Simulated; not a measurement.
All numbers below come from DFT PBE, scalar-relativistic, plane waves, PAW, and for the lanthanide a 4f-in-core norm-conserving potential. All cells share a 690 eV cutoff and Γ-centred k meshes spaced at most about 0.3 Å⁻¹ (about 0.25 or finer for metals, 2π included). No spin polarisation.

All energies are static (0 K, no zero-point motion).

Question: Order these relaxed structures of HoAuCl₄ by energy, lowest first, with the energy over the lowest of them.
A.

```
CELL_PARAMETERS angstrom
4.84144 0.00000 0.00000
-2.42072 4.19281 0.00000
0.00000 0.00000 6.49568
ATOMIC_POSITIONS crystal
Ho 0.00000 0.00000 0.50000
Au 0.00000 0.00000 0.00000
Cl 0.33333 0.66667 0.73261
Cl 0.33333 0.66667 0.26739
Cl 0.66667 0.33333 0.26739
Cl 0.66667 0.33333 0.73261
```

B.

```
CELL_PARAMETERS angstrom
0.00000 4.05244 4.05244
4.05244 0.00000 4.05244
4.05244 4.05244 0.00000
ATOMIC_POSITIONS crystal
Ho 0.75000 0.75000 0.75000
Au 0.00000 0.00000 0.00000
Cl 0.37486 0.37486 0.37486
Cl 0.87541 0.37486 0.37486
Cl 0.37486 0.37486 0.87541
Cl 0.37486 0.87541 0.37486
```

Answer: A (0 meV/atom), B (440 meV/atom). Forms: A P6/mmm; B F-43m. Counting Cl atoms around Au and Ho (those within 1.25 times the shortest such distance or 1.15 times the sum of covalent radii, 1.27 where that leaves under three; the shortest distance is added where it exceeds 1.18 times the sum of covalent radii): A has Ho 12, Au 12 from 3.3 Å; B has Ho 12, Au 12 from 3.4 Å. Both come from invented guesses. The lowest form computed isn't among them: it has space group P4/mmm (No. 123), 37.7 Å³/atom and lies 0.48 eV/atom below the best shown.

These runs have no spin–orbit coupling, which can matter for Au. Cells relaxed within their symmetry can be saddle points. Some candidate types were left out of the draw beforehand, so a known form may be missing.

The lanthanide is trivalent by construction, without f bands, f moments or other valences.
